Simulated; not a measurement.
**Ionic part of the dielectric constant of YAs at 2.0 GPa, mode by mode**

These are results of DFT LDA, scalar-relativistic, plane waves, PAW, not measurements. Plane waves to 420 eV; Γ-centred k mesh 8×8×8; fixed occupations. No spin polarisation. Phonons by linear response, acoustic sum rule imposed.

The structure is cubic, space group F-43m (No. 216). The conventional cell has a = 6.260 Å, b = 6.260 Å, c = 6.260 Å, α = 90.00°, β = 90.00°, γ = 90.00°. Y (site symmetry -43m) has 4 As at 2.71 Å as nearest neighbours. Around As (site symmetry -43m) lie 4 Y at 2.71 Å.

The cell is the ideal cubic zincblende prototype; whether it is the stable structure of this composition wasn't checked.

The primitive cell has V = 61.34 Å³ and ε∞,xx = 7.838. Each polar mode adds Δε = (4.92064×10⁷/V)·S/ν² along x, with S its oscillator strength in e²/amu, ν in cm⁻¹ and V in Å³.

Problem. From these modes, find each Δε and ε0,xx.
| ν (cm⁻¹) | S_xx (e²/amu) |
| --- | --- |
| 221.2 | 0.1901 |

Solution.
```csv
ν (cm⁻¹),Δε
221.2,3.12
```

The sum is 3.115, so ε0,xx = 10.95; the run's tensor has 10.95.

Problem. Where do the longitudinal modes lie for a wave vector along x?

Solution. At 262 cm⁻¹. The Lyddane–Sachs–Teller product Π(ν_LO/ν_TO)² = 1.40 matches ε0/ε∞ = 1.40.

Cost: 1 run of about 2.4 core-minutes, on Arm Neoverse N1 (shared hosts).